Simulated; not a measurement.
**Si started in the widest void in chalcopyrite CdSiP2, 65 atoms, charge +2**

All numbers come from an electronic-structure code (PAW, plane waves, no spin–orbit coupling) at the single k point (¼, ¼, ¼) without its symmetry partners. The atoms were relaxed with PBEsol in a fixed cell; other functionals are single points on those atoms unless said otherwise. The valence top and gap of the host come from its small cell on a dense mesh, with the band extrema sought between the mesh points, lined up by the mean potential, PBEsol gap 1.24 eV, HSE06 gap 2.00 eV. The charge correction uses an assumed dielectric constant of 10.

Relaxed structure:

```
Cd Si P
1.0
    11.28946   -0.00006   -0.00003
    -0.00006   11.28946   -0.00003
    -0.00003   -0.00003   10.50063
Cd Si P
16 17 32
Direct
  0.00031 0.99858 0.00243
  0.00673 0.49449 0.00833
  0.50024 0.99873 0.00211
  0.49603 0.50091 0.00137
  0.00436 0.25415 0.24793
  0.99944 0.75237 0.25067
  0.49488 0.24844 0.25052
  0.50025 0.75079 0.25028
  0.24979 0.00237 0.74682
  0.24618 0.50094 0.75058
  0.74930 0.99944 0.75066
  0.77479 0.52704 0.78269
  0.24652 0.24929 0.50095
  0.24887 0.74838 0.50408
  0.75491 0.22598 0.47684
  0.74896 0.74884 0.50210
  0.00218 0.99599 0.49929
  0.99316 0.50340 0.49741
  0.49790 0.99794 0.49780
  0.49529 0.50040 0.49517
  0.24963 0.99911 0.24932
  0.24800 0.50099 0.25016
  0.74712 0.99921 0.24762
  0.74886 0.50025 0.24706
  0.24716 0.24889 0.99891
  0.25058 0.75118 0.99951
  0.75062 0.24898 0.00005
  0.74749 0.75396 0.00382
  0.99321 0.24807 0.75101
  0.00425 0.75693 0.74911
  0.49272 0.24691 0.75032
  0.49902 0.74860 0.75222
  0.65550 0.38407 0.63507
  0.14535 0.12415 0.12504
  0.14639 0.62763 0.12711
  0.64333 0.12693 0.12572
  0.64352 0.62403 0.12320
  0.09842 0.12594 0.62411
  0.09817 0.62312 0.62585
  0.60184 0.12346 0.62427
  0.60510 0.61801 0.62783
  0.35019 0.37419 0.12436
  0.35396 0.87415 0.12497
  0.85253 0.37397 0.12415
  0.85157 0.87582 0.12606
  0.37148 0.10287 0.37630
  0.37187 0.60618 0.37351
  0.88568 0.09462 0.36143
  0.87082 0.60595 0.37113
  0.12293 0.39843 0.37870
  0.12744 0.89319 0.37603
  0.62447 0.39474 0.37337
  0.62538 0.89538 0.37633
  0.12173 0.35206 0.87157
  0.12821 0.85824 0.87427
  0.62264 0.35327 0.87224
  0.62414 0.85320 0.87380
  0.39293 0.37561 0.62496
  0.39694 0.87340 0.62657
  0.88306 0.37369 0.62270
  0.89416 0.87526 0.62461
  0.37279 0.14342 0.87765
  0.37234 0.64503 0.87435
  0.87295 0.14294 0.87724
  0.89538 0.66392 0.89846
```

Chemical potentials μ are those of reference phases of the elements at zero temperature by the same functional (the usual solids, diamond for C, grey Sn, and the molecules H2, N2, O2, F2, Cl2, Br2 and S8).

```
functional  E(defect) − E(host) − Σ nμ + q·E_VBM (eV)  monopole (eV)  alignment (eV)  formation energy at E_F = VBM (eV)  moment (μB)            wall time, shared host
    PBEsol                                       1.29           0.74            0.08                                2.11  0 (no spin)  8 s on NVIDIA GB200 (relaxation)
     HSE06                                       1.34           0.74            0.11                                2.19  0 (no spin)              20 s on NVIDIA GB200
```

HSE06 one-electron levels near the gap (the ten most localised at most), from the host's valence top, not corrected for the charge's images:

```csv
level (eV),spin,filling,atoms sharing it,element of the atom with most weight
-0.26,both,2.00,40.9,spread
-0.22,both,2.00,38.5,spread
-0.13,both,2.00,40.0,spread
0.14,both,2.00,25.5,spread
2.10,both,0.00,14.9,Si
```

All elements are taken at their own reference at once; growth conditions shift these energies, within the limits that competing phases set.

One k point and a cell of this size can leave errors of several tenths of an eV in such numbers.
